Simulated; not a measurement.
# LaC2: a relaxation, part 2 of 2

Aim: for LaC2, find the bulk's equilibrium cell.

DFT PBEsol, scalar-relativistic, plane waves, PAW.

**4. Full relaxation**

Contents of input.yaml:

```yaml
crystal:
  lattice:
    - [-1.9464816437, 1.9464816437, 3.2647835313]
    - [1.9464816437, -1.9464816437, 3.2647835313]
    - [1.9464816437, 1.9464816437, -3.2647835313]
  atoms:
    - { symbol: La, position: [0.0, 0.0, 0.0] }
    - { symbol: C, position: [0.400919758, 0.400919758, 0.0] }
    - { symbol: C, position: [0.599080242, 0.599080242, 0.0] }
basis:
  ecutwfc: 420
kpoints:
  mp_grid: { grid: [16, 16, 16] }
hamiltonian:
  xc: pbesol
scf:
  occupations: { method: gaussian, width: 0.1 }
output:
  forces: true
  stress: true
  eigenvalues: true
  write_density: true
  write_potential: true
  elf: true
  volumetric_format: npy
relax:
  adjacent_minimum: "off"
  f_tol: 0.005
  max_steps: 80
  cell: { stress_tol: 0.05 }
```

On the command line:

```sh
> dft run input.yaml --threads 2 --pin off --max-ram 5632MiB --backend cpu --events-out ev --progress --plain --runs-dir out
```

Standard output:

```text
Warning: RAYON_NUM_THREADS=2 ignored (pool sized by the plan → 2); use --threads N
Engine: dft, aarch64-unknown-linux-gnu
Pseudopotentials: kind: paw
Pseudopotential: La, paw, valence charge 11, recommended cutoff 420 eV (normal), La.paw
Pseudopotential: C, paw, valence charge 4, recommended cutoff 420 eV (normal), C.paw
Functional definition: PBEsol
  exchange = pbesol_x
  correlation = pbesol_c
Crystal: 3 atoms, lattice volume = 49.478 Å³
Basis set: ecut = 420 eV, 967 PW (Γ), exchange–correlation on 60×60×60 points (8 copies of the dense FFT grid, shifted against one another)
Bands: 14, of which v1, the nominal top of the filled ones, is band 10 counted from 1 (9 counted from 0)
Symmetry: 16 space group operations
Space group: I4/mmm (ITA 139), of the structure as read, at distance tolerance 3.7e-5 Å
k-points: 349 of 4096
Non-local potential: La, projectors of the file, l = 0: 3, l = 1: 2, l = 2: 2, l = 3: 3
Non-local potential: C, projectors of the file, l = 0: 2, l = 1: 2, l = 2: 1
PAW form: soft (Blöchl's): semilocal exchange-correlation on the pseudo side does not see the compensation charge
PAW frozen core: La, regenerated for the run's functional, and the local potential with it (the file was generated under x = pbe(κ = 0.804, μ = 0.2195149727645171), c = pbe(β = 0.06672455060314922))
PAW frozen core: C, regenerated for the run's functional, and the local potential with it (the file was generated under x = pbe(κ = 0.804, μ = 0.2195149727645171), c = pbe(β = 0.06672455060314922))
PAW one-centre angular grid: La, 590 points (default); XC on 64 Gauss nodes
PAW one-centre angular grid: C, 110 points (default); XC on 64 Gauss nodes
Initial density: superposition of atomic densities (neutral atoms: chi_scale 0, normalization atom), corrected by the library's trained network
Initial wavefunctions: pseudopotential atomic-orbital guess
Functional: x = pbesol(κ = 0.804, μ = 0.12345679012345678), c = pbesol(β = 0.046)
SCF iter   1: F=—  HF=-6655.042724 eV  |F-HF|=—  |Δ(HF+E_count)|=         —  Δρ=5.49e-3  dr2=1.81e-2  ethr=1.77e-3  ⟨swp⟩=4.0  Hψ=22281  notcnv=0
preconditioner: auto → Kerker (q_TF=auto, 2.326 Å⁻¹)  [metal: Δε(μ)=0.011 eV  Ē_g=11.310 eV  σ=0.100 eV  W_gap=0.06  n_scr=14 (ndim 8)  ℏωp=21.8 eV  f_vac=0.000  D(μ)=0.94/eV (n_scr^D=0)]
SCF iter   2: F=—  HF=-6655.038875 eV  |F-HF|=—  |Δ(HF+E_count)|=   3.85e-3  Δρ=2.30e-3  dr2=3.13e-3  ethr=9.55e-5  ⟨swp⟩=2.5  Hψ=9973  notcnv=0
SCF iter   3: F=—  HF=-6655.038578 eV  |F-HF|=—  |Δ(HF+E_count)|=   2.97e-4  Δρ=6.14e-4  dr2=2.25e-4  ethr=1.65e-5  ⟨swp⟩=2.0  Hψ=6378  notcnv=0
SCF iter   4: F=—  HF=-6655.038588 eV  |F-HF|=—  |Δ(HF+E_count)|=   9.60e-6  Δρ=1.37e-4  dr2=9.44e-6  ethr=1.19e-6  ⟨swp⟩=2.5  Hψ=7966  notcnv=0
SCF iter   5: F=—  HF=-6655.038589 eV  |F-HF|=—  |Δ(HF+E_count)|=   1.02e-6  Δρ=3.38e-5  dr2=4.81e-7  ethr=4.97e-8  ⟨swp⟩=2.6  Hψ=7101  notcnv=0
SCF iter   6: F=-6655.038589 eV  HF=-6655.038589 eV  |F-HF|=3.23e-9  |Δ(HF+E_count)|=   2.50e-7  Δρ=6.84e-6  dr2=1.86e-8  ethr=5.26e-10  ⟨swp⟩=10.3  Hψ=36898  notcnv=0
SCF 1 converged in 6 iterations: F = -6655.038589 eV  dr2 = 1.86e-8
relax step   1: F+E_penalty+E_count = -6655.03858893 eV  Δ(F+E_penalty+E_count) = +0.000e0 eV  max|allowed force component| = 1.342e-2 eV/Å  Δτ_max = 0.0000 Å  P = -0.069 GPa  Ω = 49.478 Å³  (6 SCF iters, dr2 threshold 1.00e-7 eV, accepted)
Crystal: 3 atoms, lattice volume = 49.305 Å³
Initial density: handed on by an earlier stage of this run
Initial wavefunctions: those handed on with the density
iter 1 solved again at ethr=4.62e-7 eV; its pass at ethr=3.10e-3 eV (dr2=8.78e-5 eV) is discarded
SCF iter   1: F=—  HF=-6655.038758 eV  |F-HF|=—  |Δ(HF+E_count)|=         —  Δρ=3.32e-4  dr2=8.41e-5  ethr=4.62e-7  ⟨swp⟩=2.0  Hψ=42278  notcnv=0
preconditioner: auto → Kerker (q_TF=auto, 2.327 Å⁻¹)  [metal: Δε(μ)=0.005 eV  Ē_g=11.346 eV  σ=0.100 eV  W_gap=0.03  n_scr=14 (ndim 8)  ℏωp=21.8 eV  f_vac=0.000  D(μ)=0.92/eV (n_scr^D=0)]
SCF iter   2: F=—  HF=-6655.038736 eV  |F-HF|=—  |Δ(HF+E_count)|=   2.20e-5  Δρ=1.43e-4  dr2=1.66e-5  ethr=4.43e-7  ⟨swp⟩=2.0  Hψ=6247  notcnv=0
SCF iter   3: F=—  HF=-6655.038730 eV  |F-HF|=—  |Δ(HF+E_count)|=   6.34e-6  Δρ=4.11e-5  dr2=1.44e-6  ethr=8.73e-8  ⟨swp⟩=2.0  Hψ=6250  notcnv=0
SCF iter   4: F=—  HF=-6655.038729 eV  |F-HF|=—  |Δ(HF+E_count)|=   4.38e-7  Δρ=9.41e-6  dr2=5.73e-8  ethr=7.59e-9  ⟨swp⟩=2.0  Hψ=6451  notcnv=0
SCF iter   5: F=-6655.038729 eV  HF=-6655.038729 eV  |F-HF|=3.96e-10  |Δ(HF+E_count)|=   3.83e-9  Δρ=2.02e-6  dr2=1.88e-9  ethr=2.75e-10  ⟨swp⟩=8.3  Hψ=31290  notcnv=0
SCF 2 converged in 5 iterations: F = -6655.038729 eV  dr2 = 1.88e-9
relax step   2: F+E_penalty+E_count = -6655.03872915 eV  Δ(F+E_penalty+E_count) = -1.402e-4 eV  max|allowed force component| = 4.388e-3 eV/Å  Δτ_max = 0.0000 Å  P = +0.219 GPa  Ω = 49.305 Å³  energy of the carried Pulay correction = +2.232e-4 eV  (5 SCF iters, dr2 threshold 5.23e-8 eV, rejected (line search))
Crystal: 3 atoms, lattice volume = 49.424 Å³
iter 1 solved again at ethr=2.39e-7 eV; its pass at ethr=3.10e-3 eV (dr2=4.53e-5 eV) is discarded
SCF iter   1: F=—  HF=-6655.038703 eV  |F-HF|=—  |Δ(HF+E_count)|=         —  Δρ=2.35e-4  dr2=4.30e-5  ethr=2.39e-7  ⟨swp⟩=2.2  Hψ=42017  notcnv=0
preconditioner: auto → Kerker (q_TF=auto, 2.326 Å⁻¹)  [metal: Δε(μ)=0.001 eV  Ē_g=11.334 eV  σ=0.100 eV  W_gap=0.01  n_scr=14 (ndim 8)  ℏωp=21.8 eV  f_vac=0.000  D(μ)=0.92/eV (n_scr^D=0)]
SCF iter   2: F=—  HF=-6655.038691 eV  |F-HF|=—  |Δ(HF+E_count)|=   1.23e-5  Δρ=9.76e-5  dr2=7.85e-6  ethr=2.26e-7  ⟨swp⟩=2.0  Hψ=6293  notcnv=0
SCF iter   3: F=—  HF=-6655.038688 eV  |F-HF|=—  |Δ(HF+E_count)|=   2.68e-6  Δρ=2.77e-5  dr2=6.31e-7  ethr=4.13e-8  ⟨swp⟩=2.0  Hψ=6305  notcnv=0
SCF iter   4: F=—  HF=-6655.038688 eV  |F-HF|=—  |Δ(HF+E_count)|=   3.78e-8  Δρ=6.33e-6  dr2=2.74e-8  ethr=3.32e-9  ⟨swp⟩=2.0  Hψ=6481  notcnv=0
SCF iter   5: F=—  HF=-6655.038688 eV  |F-HF|=—  |Δ(HF+E_count)|=   2.39e-9  Δρ=1.38e-6  dr2=8.39e-10  ethr=1.44e-10  ⟨swp⟩=2.4  Hψ=8136  notcnv=0
SCF iter   6: F=—  HF=-6655.038688 eV  |F-HF|=—  |Δ(HF+E_count)|=  2.56e-10  Δρ=2.51e-7  dr2=3.95e-11  ethr=4.41e-12  ⟨swp⟩=2.4  Hψ=6881  notcnv=0
SCF iter   7: F=-6655.038688 eV  HF=-6655.038688 eV  |F-HF|=9.09e-13  |Δ(HF+E_count)|=  1.36e-11  Δρ=4.86e-8  dr2=7.05e-13  ethr=1.00e-12  ⟨swp⟩=6.0  Hψ=22794  notcnv=0
SCF 3 converged in 7 iterations: F = -6655.038688 eV  dr2 = 7.05e-13
relax step   3: F+E_penalty+E_count = -6655.03868838 eV  Δ(F+E_penalty+E_count) = -9.945e-5 eV  max|allowed force component| = 4.429e-3 eV/Å  Δτ_max = 0.0000 Å  P = +0.008 GPa  Ω = 49.424 Å³  energy of the carried Pulay correction = +6.939e-5 eV  (7 SCF iters, accepted)
Initial wavefunctions: pseudopotential atomic-orbital guess (no wavefunctions were taken with the density)
iter 1 solved again at ethr=1.05e-7 eV; its pass at ethr=3.10e-3 eV (dr2=2.00e-5 eV) is discarded
SCF iter   1: F=—  HF=-6655.038609 eV  |F-HF|=—  |Δ(HF+E_count)|=         —  Δρ=4.56e-6  dr2=1.49e-9  ethr=1.05e-7  ⟨swp⟩=3.7  Hψ=38877  notcnv=0
eigensolver tolerance schedule: the retry pair's looser diagonalisation over-reported the residual by 13367.86 of it (diagonalisation noise at 0.83 of the residual, at the tolerance the schedule requests for it); recorded, not acted on — ethr = c·dr2/N_el stays at c = 1.0e-1
preconditioner: auto → Kerker (q_TF=auto, 2.326 Å⁻¹)  [metal: Δε(μ)=0.002 eV  Ē_g=11.337 eV  σ=0.100 eV  W_gap=0.01  n_scr=14 (ndim 8)  ℏωp=21.8 eV  f_vac=0.000  D(μ)=0.92/eV (n_scr^D=0)]
SCF iter   2: F=—  HF=-6655.038607 eV  |F-HF|=—  |Δ(HF+E_count)|=   2.05e-6  Δρ=2.45e-6  dr2=4.63e-10  ethr=7.86e-12  ⟨swp⟩=3.3  Hψ=10805  notcnv=0
SCF iter   3: F=—  HF=-6655.038607 eV  |F-HF|=—  |Δ(HF+E_count)|=   1.07e-9  Δρ=3.50e-7  dr2=7.87e-11  ethr=2.44e-12  ⟨swp⟩=2.0  Hψ=6820  notcnv=0
SCF iter   4: F=-6655.038607 eV  HF=-6655.038607 eV  |F-HF|=1.09e-11  |Δ(HF+E_count)|=  1.55e-11  Δρ=1.53e-7  dr2=1.16e-11  ethr=1.00e-12  ⟨swp⟩=6.1  Hψ=21457  notcnv=0
SCF 4 converged in 4 iterations: F = -6655.038607 eV  dr2 = 1.16e-11
relax step   4: F+E_penalty+E_count = -6655.03860724 eV  Δ(F+E_penalty+E_count) = +8.114e-5 eV  max|allowed force component| = 4.469e-3 eV/Å  Δτ_max = 0.0000 Å  P = +0.006 GPa  Ω = 49.424 Å³  stress off target by 6.34e-3 GPa  SCF on the basis re-selected at this cell (its energy is not comparable with the rows above)  (4 SCF iters)
basis re-selected at this cell: Δ(F+E_penalty+E_count) = +8.114e-5 eV, ΔP = -0.002 GPa vs the last step (what re-selecting the basis moved, of the pressure what is left beyond the Pulay correction that the steps carried, after the strain that the cell walked since its last selection, with what the two solves' SCF thresholds leave and, on support functions, any second-order correction that the steps lacked; it is no measure of the basis error at this ecutwfc). This SCF's stress stands 6.34e-3 GPa from its target on what of the cell is left free (relax.cell.stress_tol is 5.00e-2 GPa) and its largest allowed force component is 4.47e-3 eV/Å (relax.f_tol is 5.00e-3 eV/Å): within both
SCF converged after 4 iterations
Free energy (F): -6655.038607 eV
Harris-Foulkes:  -6655.038607 eV  (|F-HF|=1.09e-11)
Internal energy: -6655.033991 eV  (E = F + TS)
E sigma→0 (E₀):  -6655.036299 eV
Entropy (-TS):   -0.004616 eV (-1.539 meV/atom)
Fermi energy:    10.610923 eV
--- Per-component energies (eV) ---
  E_band       = -22.261350
  E_kinetic    = 365.685609
  E_local      = -496.197839  (includes V_loc(G=0)·N_el)
  E_nonlocal   = 153.404529
  E_hartree    = 148.688856
  E_xc         = -232.641760
  E_vxc        = -264.335528  (∫ρ·V_xc dr)
  E_paw        = -5519.096418  (= ΣΔE_a)
  E_vpaw       = -78.195824  (= ΣTr[D̂ρ^β])
  E_aug_tail   = 0.000013  (compensation charges beyond the density's cutoff)
  E_ewald      = -1075.088693
  E_core_change = 0.211710  (= ΣΔE_core)
  E_smearing   = -0.004616  (= −TS)
  E_closure    = 0.000000  (closes the sum)
  Σ components = -6655.038607   (vs F -6655.038607, Δ=0.00e0)
--- Forces (eV/Å), atoms counted from 1 ---
  atom   1  La     0.00000000     0.00000000     0.00000000
  atom   2  C     -0.00000000     0.00000000    -0.00446946
  atom   3  C     -0.00000000     0.00000000     0.00446946
  max |Σ_I F_I| component: 2.78e-17 eV/Å
--- Stress (GPa, compression-positive) ---
        0.005240       0.000000       0.000000
        0.000000       0.005240       0.000000
        0.000000       0.000000       0.006343
  P = ⅓ Tr σ = 0.0056 GPa (0.056 kbar)
--- Band table (eV; the first three rows and the last of 349) ---
  k-point 0: bands = ["-21.6740", "-5.1811", "-5.1811", "-5.0528", "-4.0865", "5.7421", "5.7914", "7.4857", "7.4857", "10.5076", "10.5076", "11.1668", "12.6313", "13.2992"]
  k-point 1: bands = ["-21.6685", "-5.3691", "-5.2021", "-5.0618", "-3.8714", "5.7047", "5.8047", "7.2470", "7.4652", "10.3557", "10.6800", "11.3237", "12.7142", "13.3131"]
  k-point 2: bands = ["-21.6531", "-5.6949", "-5.2612", "-5.0876", "-3.4907", "5.6195", "5.8133", "6.7932", "7.4257", "9.9913", "11.1474", "11.7388", "12.8865", "13.2263"]
  k-point 348: bands = ["-21.6028", "-5.8710", "-5.3587", "-5.3587", "-4.0034", "5.3153", "7.3152", "7.3152", "8.0092", "9.8787", "13.0629", "13.0967", "13.1236", "13.1236"]
--- Relaxed structure (3 steps of the walk, 2 accepted, 1 SCFs on fresh bases) ---
  F+E_penalty+E_count = -6655.03860724 eV   max|allowed force component| = 4.469e-3 eV/Å   (the final SCF, on the basis selected at the relaxed cell)
  cell:  # Å, volume = 49.4245 Å³
    - [-1.9452730359163128, 1.9452730359163128, 3.2652852763760043]
    - [1.9452730359163128, -1.9452730359163128, 3.2652852763760043]
    - [1.9452730359163128, 1.9452730359163128, -3.2652852763760043]
  atoms:
    - { symbol: La, position: [3.0920050521358594e-36, 6.184010104271719e-36, 9.276015156407578e-36] }
    - { symbol: C, position: [0.40092124847389476, 0.40092124847389476, -6.06709915317143e-36] }
    - { symbol: C, position: [0.5990787515261052, 0.5990787515261052, -1.834181099512251e-35] }
```

It took 25 s on 2 threads of Arm Neoverse V2, shared host; peak memory 0.54 GiB.

Relaxation path:

```csv
step,E - E(step 1) (eV/cell),largest force component (eV/Å),pressure (GPa),volume (Å³)
1,0.0000,0.0134,-0.07,49.48
2,-0.0001,0.0044,0.22,49.31
3,-0.0001,0.0044,0.01,49.42
4,0.0000,0.0045,0.01,49.42
```

Step 1 is the start. Step 4 repeats the geometry before it on a plane-wave basis chosen anew for that cell, so its energy need not be comparable with the rows above. Step 2 was tried and not accepted.

Lengths and angles in the start's conventional setting:

|  | before | after | change |
| --- | --- | --- | --- |
| a (Å) | 3.893 | 3.891 | -0.1 % |
| b (Å) | 3.893 | 3.891 | -0.1 % |
| c (Å) | 6.530 | 6.531 | 0.0 % |
| volume (Å³/atom) | 16.49 | 16.47 | -0.1 % |
| shortest distance (Å) | 1.294 | 1.294 | 0.0 % |
| space group (0.01 Å) | I4/mmm | I4/mmm | same |

The run keeps the 16 symmetry operations of the start, so it could not have lowered the symmetry.

The maps below are laid out on this run's own conventional cell (a, b, c = 3.891, 3.891, 6.531 Å).

Density in a lattice plane of the grid's cell (edges 3.89 and 6.53 Å, at 0.000 of the third edge), which holds La and C.

Ten even steps from ' ' (0.04 e/Å³) to '@' (2.55 e/Å³):
```
++****==..          ..==****
++++==::              ::==++
--::..                  ..::
....                      ..
....                      ..
==--::                  ::--
##**--..              ..--**
****==..              ..==**
@@##==..              ..==##
@@##==..              ..==##
@@##==..              ..==##
****==..              ..==**
##**--..              ..--**
==--::                  ::--
....                      ..
....                      ..
--::..                  ..::
++++==::              ::==++
++****==..          ..==****
++++**==..          ..==**++
```
Columns run along the first of these edges and rows up along the second, over one cell in 14 and 20 even steps from the bottom left corner. Atoms in the plane (fractional): La at (0.00, 0.00), C at (0.00, 0.40), C at (0.00, 0.60).

ELF in the same plane.

Ten even steps from '0' (0.02) to '9' (0.92):
```
24896100016984
88973000003798
77530000000357
22100000000012
76542100012456
99985210125899
67886310136887
02676300036762
56775200025776
99874200024789
56775200025776
02676300036762
67886310136887
99985210125899
76542100012456
22100000000012
77530000000357
88973000003798
24896100016984
01796100016971
```
Columns run along the first of these edges and rows up along the second, over one cell in 14 and 20 even steps from the bottom left corner. Atoms in the plane (fractional): La at (0.00, 0.00), C at (0.00, 0.40), C at (0.00, 0.60).

Both are smooth fields of the valence electrons: close to the nuclei they are not physical.

Outside the cores ELF peaks at 0.93 in the shell around C, 0.7 Å from C; 0.89 on the C–C line, 0.6 Å from C.

**5. Changed: eigensolver.kind davidson, scf.algorithm direct_min, n_extra_bands 16**

Contents of input.yaml:

```yaml
crystal:
  lattice:
    - [-1.9452730359, 1.9452730359, 3.2652852764]
    - [1.9452730359, -1.9452730359, 3.2652852764]
    - [1.9452730359, 1.9452730359, -3.2652852764]
  atoms:
    - { symbol: La, position: [0.0, 0.0, 0.0] }
    - { symbol: C, position: [0.4009212485, 0.4009212485, 0.0] }
    - { symbol: C, position: [0.5990787515, 0.5990787515, 0.0] }
basis:
  ecutwfc: 420
kpoints:
  mp_grid: { grid: [16, 16, 16] }
hamiltonian:
  xc: pbesol
scf:
  occupations: { method: gaussian, width: 0.1 }
  eigensolver: { kind: davidson }
  algorithm: direct_min
  n_extra_bands: 16
output:
  forces: true
  eigenvalues: true
  stress: true
```

On the command line:

```sh
> dft run input.yaml --threads 2 --pin off --max-ram 5632MiB --backend cpu --events-out ev --progress --plain --runs-dir out
```

Standard output:

```text
Warning: RAYON_NUM_THREADS=2 ignored (pool sized by the plan → 2); use --threads N
scf.n_extra_bands = 16 over 10 filled bands (N_el = 19.0): the run solves 26 bands
[... 7 set-up lines as earlier in the session ...]
Crystal: 3 atoms, lattice volume = 49.424 Å³
Basis set: ecut = 420 eV, 967 PW (Γ), exchange–correlation on 60×60×60 points (8 copies of the dense FFT grid, shifted against one another)
Bands: 26, of which v1, the nominal top of the filled ones, is band 10 counted from 1 (9 counted from 0)
[... 2 set-up lines as earlier in the session ...]
k-points: 349 of 4096
[... 10 set-up lines as earlier in the session ...]
SCF iter   1: F=—  HF=-6655.041956 eV  |F-HF|=—  |Δ(HF+E_count)|=         —  Δρ=5.46e-3  dr2=1.79e-2  ethr=1.77e-3  ⟨swp⟩=6.6  Hψ=39096  notcnv=0
preconditioner: auto → Kerker (q_TF=auto, 2.326 Å⁻¹)  [metal: Δε(μ)=0.010 eV  Ē_g=14.281 eV  σ=0.100 eV  W_gap=0.05  n_scr=14 (ndim 8)  ℏωp=21.8 eV  f_vac=0.000  D(μ)=0.94/eV (n_scr^D=0)]
iter 2 solved again at ethr=7.73e-6 eV; its pass at ethr=9.41e-5 eV (dr2=1.47e-3 eV) is discarded
SCF iter   2: F=—  HF=-6655.039226 eV  |F-HF|=—  |Δ(HF+E_count)|=   2.73e-3  Δρ=1.78e-3  dr2=1.47e-3  ethr=7.73e-6  ⟨swp⟩=2.1  Hψ=31368  notcnv=0  defer=34
SCF iter   3: F=—  HF=-6655.038604 eV  |F-HF|=—  |Δ(HF+E_count)|=   6.22e-4  Δρ=3.61e-5  dr2=4.01e-7  ethr=7.73e-6  ⟨swp⟩=2.1  Hψ=13040  notcnv=0  defer=18
SCF iter   4: F=—  HF=-6655.038607 eV  |F-HF|=—  |Δ(HF+E_count)|=   3.33e-6  Δρ=1.40e-5  dr2=8.39e-8  ethr=2.11e-9  ⟨swp⟩=5.0  Hψ=20678  notcnv=0  defer=7
SCF iter   5: F=-6655.038607 eV  HF=-6655.038607 eV  |F-HF|=5.12e-9  |Δ(HF+E_count)|=   1.21e-8  Δρ=3.56e-6  dr2=7.03e-9  ethr=4.41e-10  ⟨swp⟩=2.8  Hψ=12867  notcnv=0  defer=7
SCF 1 converged in 5 iterations: F = -6655.038607 eV  dr2 = 7.03e-9
  Residual-converged pass: ⟨swp⟩=3.2  Hψ=15718  notcnv=0  max |occ|·‖R‖ = 6.7e-6 eV (tolerance 6.7e-6 eV)  dr2=8.32e-9  dr2_onsite=3.59e-10  max |Δocc| = 1.2e-9
SCF converged after 5 iterations
Stability not checked: this state was not tested for a lower state beside it, because a direct minimisation reached the state, and no test of it is asked (direct_minimisation; see scf.lower_state_search)
Free energy (F): -6655.038607 eV
Harris-Foulkes:  -6655.038607 eV  (|F-HF|=5.12e-9)
Internal energy: -6655.033991 eV  (E = F + TS)
E sigma→0 (E₀):  -6655.036299 eV
Entropy (-TS):   -0.004616 eV (-1.539 meV/atom)
Fermi energy:    10.610898 eV
--- Per-component energies (eV) ---
  E_band       = -22.262197
  E_kinetic    = 365.686032
  E_local      = -496.198911  (includes V_loc(G=0)·N_el)
  E_nonlocal   = 153.404884
  E_hartree    = 148.689373
  E_xc         = -232.641843
  E_vxc        = -264.335632  (∫ρ·V_xc dr)
  E_paw        = -5519.096555  (= ΣΔE_a)
  E_vpaw       = -78.195922  (= ΣTr[D̂ρ^β])
  E_aug_tail   = 0.000013  (compensation charges beyond the density's cutoff)
  E_ewald      = -1075.088693
  E_core_change = 0.211710  (= ΣΔE_core)
  E_smearing   = -0.004616  (= −TS)
  E_closure    = 0.000000  (closes the sum)
  Σ components = -6655.038607   (vs F -6655.038607, Δ=0.00e0)
--- Forces (eV/Å), atoms counted from 1 ---
  atom   1  La     0.00000000     0.00000000     0.00000000
  atom   2  C     -0.00000000    -0.00000000    -0.00434014
  atom   3  C     -0.00000000    -0.00000000     0.00434014
  max |Σ_I F_I| component: 1.25e-16 eV/Å
--- Stress (GPa, compression-positive) ---
        0.005311      -0.000000       0.000000
       -0.000000       0.005311       0.000000
        0.000000      -0.000000       0.005505
  P = ⅓ Tr σ = 0.0054 GPa (0.054 kbar)
--- Band table (eV; the first three rows and the last of 349) ---
  k-point 0: bands = ["-21.6740", "-5.1812", "-5.1812", "-5.0528", "-4.0865", "5.7420", "5.7913", "7.4857", "7.4857", "10.5075", "10.5075", "11.1668", "12.6313", "13.2991", "13.3711", "13.3711", "13.4429", "13.6597", "13.6597", "13.7420", "14.0439", "19.0085", "19.1689", "19.1689", "19.2752", "24.1556"]
  k-point 1: bands = ["-21.6686", "-5.3691", "-5.2021", "-5.0618", "-3.8714", "5.7046", "5.8047", "7.2469", "7.4652", "10.3557", "10.6799", "11.3237", "12.7141", "13.3130", "13.3169", "13.3866", "13.4605", "13.6727", "13.6958", "13.7529", "14.5214", "18.8451", "19.0143", "19.2484", "19.3886", "24.3250"]
  k-point 2: bands = ["-21.6532", "-5.6949", "-5.2613", "-5.0877", "-3.4908", "5.6194", "5.8132", "6.7931", "7.4257", "9.9913", "11.1473", "11.7388", "12.8864", "13.2262", "13.3582", "13.3765", "13.4314", "13.7343", "13.7974", "13.9705", "15.6045", "18.0457", "19.0791", "19.1731", "19.9805", "24.6762"]
  k-point 348: bands = ["-21.6028", "-5.8711", "-5.3588", "-5.3588", "-4.0034", "5.3152", "7.3151", "7.3151", "8.0091", "9.8787", "13.0628", "13.0967", "13.1235", "13.1235", "13.1499", "13.5456", "13.5456", "14.7788", "14.7788", "14.8167", "15.6777", "16.3120", "16.3120", "19.4324", "19.8711", "23.0343"]
```

Run time: 20 s. Hardware: 2 threads of Arm Neoverse V2, shared host; peak memory 1.1 GiB.

| run | ending | energy change | pressure (GPa) | gap (eV) | force (eV/Å) | cycles | time |
| --- | --- | --- | --- | --- | --- | --- | --- |
| step 4 | converged | 0 | 0.0 | 0.00 | 0.00 | - | 25 s |
| variant | converged | 0.0 meV/atom | 0.0 | 0.00 | 0.00 | 5 | 20 s |

With the changed solver and band count the energy agrees within 0.5 meV/atom.

**6. Results**

The summary covers parts 1 to 2. Changes of volume or cell count from the first structure of part 1.

| quantity | value |
| --- | --- |
| bulk: relaxed cell (conventional) | a = 3.891 Å, b = 3.891 Å, c = 6.531 Å, α = 90.00°, β = 90.00°, γ = 90.00° |
| bulk: space group (0.01 Å) | I4/mmm (No. 139) |
| bulk: volume | 16.47 Å³/atom |

**Reading.** The bulk cell shrank by 2.8 % in volume on relaxing. Against the measured lattice constant a of LaC2, 3.934 Å (a printed reference work, data compilation), the calculated 3.891 Å is off by -1.1 %. Against the measured lattice constant c of LaC2, 6.572 Å (a printed reference work, data compilation), the calculated 6.531 Å is off by -0.6 %. That is the cell relaxed with PBEsol, without thermal expansion or zero-point motion. Spin-orbit coupling is left out for La.
